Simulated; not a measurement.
**InSb: levels along high-symmetry lines**

```
In Sb
1.0
     4.68053    0.00000    0.00000
    -2.34026    4.05346    0.00000
     0.00000    0.00000    7.70000
In Sb
2 2
Direct
  0.33333 0.66667 0.00090
  0.66667 0.33333 0.50090
  0.33333 0.66667 0.37510
  0.66667 0.33333 0.87510
```

Atom numbers follow the list: In1, In2, Sb3, Sb4.

The cell was built from the wurtzite type and relaxed in the same program, and has space group P6_3mc; it needn't be a known or the stable phase.

Spin–orbit coupling is left out, though it moves levels of the heavy atoms by tenths of an eV or more.

These are results of DFT, PBE, all-electron LAPW, scalar-relativistic, not measurements.

Numerical set-up: a Γ-centred 8×8×5 k mesh, Fermi–Dirac smearing of 0.08 eV, basis error target 0.5 meV/atom, no spin polarisation.

Points in fractions of the reciprocal vectors of this cell: Γ (0, 0, 0), M (0.5, 0, 0), K (0.333, 0.333, 0), A (0, 0, 0.5), L (0.5, 0, 0.5), H (0.333, 0.333, 0.5). The path joins them by straight lines in the order Γ–M–K–Γ–A–L–H–A–L; legs that retrace an earlier one aren't tabulated. Energies are in eV from the Fermi level.

(1) Is there a gap?

(2) List the levels between -5 and 4 eV at the symmetry points.

Results:

(1) None at this level of theory (metallic, semimetallic, or a small gap that the functional closes).

(2) 
Γ: -1.06 (×2), -0.69, -0.20, -0.09 (×2), 0.14, 2.73 (×2), 3.00
M: -4.95, -3.14, -2.16, -1.84, -1.04, 1.07, 1.42, 3.16, 3.67
K: -3.38, -2.35 (×2), -2.15, 2.10, 3.22 (×2)
A: -3.68 (×2), -0.64 (×4), 0.66 (×2), 3.39 (×4)
L: -1.79 (×2), -1.68 (×2), 0.85 (×2), 2.43 (×2)
H: -2.88 (×2), -1.44 (×2), 1.41 (×2), 3.92 (×2)

Timing: the run behind this (4 atoms in its input) needed 2.9 min on one thread (processor not recorded). The program was a development build.
